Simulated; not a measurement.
## RbTeI: settings compared

The input file (plane waves):

```yaml
crystal:
  lattice:
    - [4.528173, 0.0, 0.0]
    - [-2.264086, 3.921516, 0.0]
    - [0.0, 0.0, 7.121505]
  atoms:
    - { symbol: Te, position: [0.6667, 0.3333, 0.4227] }
    - { symbol: I, position: [0.3333, 0.6667, 0.7214] }
    - { symbol: Rb, position: [0.0, 0.0, 0.0] }
  symmetry: { tolerance: 0.0003 }
kpoints:
  mp_grid: { grid: [5, 5, 3], shift: [0, 0, 0] }
magnetization:
  spin_polarized: false
scf:
  occupations: { method: fermi_dirac }
hamiltonian:
  pseudopotentials: { kind: paw }
  xc: pbe
basis:
  ecutwfc: 420
output:
  forces: true
  stress: true
  eigenvalues: true
```

Run with:

```bash
dft run input.yaml --threads 1 --pin off --max-ram 2560MiB --backend cpu --events-out ev --progress --plain --runs-dir out
```

Origin of the cell: a known structure type with other elements, at an estimated volume, so it need not be a known compound.

The smearing width isn't typed, so it takes its default of 0.1 eV.

Output of this run (shortened):

```
SCF iter   1: F=—  HF=-17760.473034 eV  Δρ=2.06e-3  dr2=1.57e-2
SCF iter   2: F=—  HF=-17760.471846 eV  Δρ=1.44e-3  dr2=1.13e-2
SCF iter   3: F=—  HF=-17760.471006 eV  Δρ=1.10e-3  dr2=5.42e-3
SCF iter   4: F=—  HF=-17760.470068 eV  Δρ=7.06e-4  dr2=1.86e-3
SCF iter   5: F=—  HF=-17760.469758 eV  Δρ=2.22e-4  dr2=2.07e-4
SCF iter   6: F=—  HF=-17760.469731 eV  Δρ=1.05e-4  dr2=4.04e-5
SCF iter   7: F=—  HF=-17760.469734 eV  Δρ=4.76e-5  dr2=7.29e-6
SCF iter   8: F=—  HF=-17760.469735 eV  Δρ=1.53e-5  dr2=5.08e-7
SCF iter   9: F=—  HF=-17760.469735 eV  Δρ=9.14e-6  dr2=1.59e-7
SCF iter  10: F=-17760.469735 eV  HF=-17760.469735 eV  Δρ=2.62e-6  dr2=1.45e-8
SCF 1 converged in 10 iterations: F = -17760.469735 eV  dr2 = 1.45e-8
SCF converged after 10 iterations
Free energy (F): -17760.469735 eV
Harris-Foulkes:  -17760.469735 eV  (|F-HF|=8.44e-10)
Internal energy: -17760.232379 eV  (E = F + TS)
E sigma→0 (E₀):  -17760.351057 eV
Entropy (-TS):   -0.237356 eV (-79.119 meV/atom)
Fermi energy:    5.308357 eV
--- Per-component energies (eV) ---
  E_band       = -769.577125
  E_kinetic    = 563.931116
  E_local      = -4398.139888  (includes V_loc(G=0)·N_el)
  E_nonlocal   = -227.822474
  E_hartree    = 2247.149257
  E_xc         = -382.840683
  E_vxc        = -369.405009  (∫ρ·V_xc dr)
  E_paw        = -12095.964826  (= ΣΔE_a)
  E_vpaw       = -832.442639  (= ΣTr[D̂ρ^β])
  E_aug_tail   = -0.000204  (compensation charges beyond the density's cutoff)
  E_ewald      = -3466.544677
  E_smearing   = -0.237356  (= −TS)
  Σ components = -17760.469735   (vs F -17760.469735, Δ=0.00e0)
--- Forces (eV/Å), atoms counted from 1 ---
  atom   1  Te    -0.000000     0.000000    -1.007805
  atom   2  I     -0.000000    -0.000000    -0.079130
  atom   3  Rb    -0.000000    -0.000000     1.087066
  max |Σ_I F_I| component: 1.31e-4 eV/Å
--- Stress (GPa, compression-positive) ---
        3.114054       0.000000       0.000000
        0.000000       3.114054       0.000000
        0.000000       0.000000       4.344416
  P = ⅓ Tr σ = 3.5242 GPa (35.242 kbar)
```

The same input was run again with these changes:

1. `scf.mixing.algorithm` default → anderson; `scf.mixing.beta` default → 0.9; `scf.mixing.ndim` default → 8
2. `scf.n_extra_bands` default → 8
3. `hamiltonian.xc` pbe → lda; `scf.mixing.preconditioner` default → kerker; `basis.xc_grid` default → 2
4. `scf.occupations.method` fermi_dirac → gaussian; `scf.occupations.width` default → 0.025

| run | end | SCF iterations | P (GPa) | max force component (eV/Å) | moment (μB) | ΔE(σ→0) (meV/atom) |
| --- | --- | --- | --- | --- | --- | --- |
| base | converged | 10 | 3.52 | 1.087 | – | 0 |
| 1 | converged | 10 | 3.52 | 1.087 | – | 0.00 |
| 2 | converged | 10 | 3.52 | 1.087 | – | 0.00 |
| 3 | converged | 9 | 1.08 | 0.899 | – | – |
| 4 | converged | 9 | 3.34 | 1.126 | – | 8.71 |

Energies are compared only where functional, datasets, charge and starting cell are the same.

Caveats of the base run: no spin-orbit coupling, though heavy elements are present; the k mesh is coarse if the cell is a metal.

The base run took 2.3 s on 1 thread of Intel(R) Xeon(R) 6975P-C (Granite Rapids), with other jobs on the host, peak memory 0.41 GiB, from the program's own first density.
